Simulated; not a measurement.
Method: DFT PBE, scalar-relativistic, plane waves, PAW. All cells share a 420 eV cutoff and Γ-centred k meshes spaced at most about 0.3 Å⁻¹ (about 0.25 or finer for metals, 2π included). Collinear spin in cells that started with moments and kept them past the coarse steps, no spin elsewhere.

These are static total energies at zero pressure. All come from trial cells, and lower structures may exist.

**Question.** Order these relaxed structures of ZnSeO4 by energy, lowest first, with the energy over the lowest of them.
A.

```
CELL_PARAMETERS angstrom
3.05591 0.00000 0.00000
-1.52795 2.64649 0.00000
0.00000 0.00000 10.88163
ATOMIC_POSITIONS crystal
Zn 0.66667 0.33333 0.50000
Se 0.66667 0.33333 0.00000
O 0.33333 0.66667 0.59741
O 0.33333 0.66667 0.40259
O 0.00000 0.00000 0.88825
O 0.00000 0.00000 0.11175
```

B.

```
CELL_PARAMETERS angstrom
3.48997 0.00000 0.00000
0.00000 3.48997 0.00000
0.00000 0.00000 5.18607
ATOMIC_POSITIONS crystal
Zn 0.00000 0.00000 0.50000
Se 0.50000 0.50000 0.00000
O 0.50000 0.00000 0.24287
O 0.50000 0.00000 0.75713
O 0.00000 0.50000 0.75713
O 0.00000 0.50000 0.24287
```

**Answer.** B (0 meV/atom), A (162 meV/atom). Forms: B P4/mmm, moments up to 0.4 μB; A P-6m2, moments up to 0.9 μB. Counting O or Se atoms around Zn (for each partner element, those within 1.25 times its shortest distance or 1.15 times the sum of covalent radii, where it is the nearest in units of that sum or under 1.3): B has Zn 8; A has Zn 6.

Weakly bound directions are ill-defined at this level, which has no dispersion term (P-6m2), and this can change margins and order among such cells. Another magnetic order may lie lower. Cells relaxed within their symmetry can be saddle points. Some structure types and database cells were kept out of the candidates from the start, so a known form may be missing.

Time and hardware: of two of the runs behind this (PBE cell relaxation; inputs of 6 atoms), the shorter needed 5 min of wall time and the longer 14 min, on one thread of AMD EPYC (Zen 3). Launch command: `dft run input.yaml --threads 1 --pin off --max-ram 2560MiB --backend cpu --events-out ev --progress --plain --runs-dir out`. The hosts were shared with other jobs. The program was a development build.
